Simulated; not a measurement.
SmBi and a denser form

Level of theory: DFT PBE, scalar-relativistic, plane waves, PAW, and for the lanthanide a 4f-in-core norm-conserving potential. All cells share a 690 eV cutoff and Γ-centred k meshes spaced at most about 0.3 Å⁻¹ (about 0.25 or finer for metals, 2π included). No spin polarisation.

All energies are static (0 K, no zero-point motion). All cells are relaxed at this level.

```csv
form,space group,conventional cell,V (Å³/atom),E over A (meV/atom)
A,Fm-3m (No. 225),a = 6.431 Å,33.24,0
B,P4/mmm (No. 123),"a = 4.168 Å, c = 3.467 Å",30.11,216
```

**Question.** Estimate the pressure at which B overtakes A in enthalpy, neglecting compression.

**Answer.** With H = E + PV and fixed volumes, the enthalpies cross at P = ΔE/(V_A − V) for a denser form of volume V). For B: 0.216 eV / 3.13 Å³ = 0.0690 eV/Å³ = 11 GPa. (1 eV/Å³ = 160.2 GPa.) The more open form is usually the softer one, so ΔV shrinks under load and the true crossing tends to lie higher; dense phases that weren't computed may step in before it.

Origin: A, reached from a cell as deposited in COD, among other starts; B, invented, matching a Materials Project cell. These runs have no spin–orbit coupling, which can matter for Bi.

The lanthanide is trivalent by construction, without f bands, f moments or other valences.
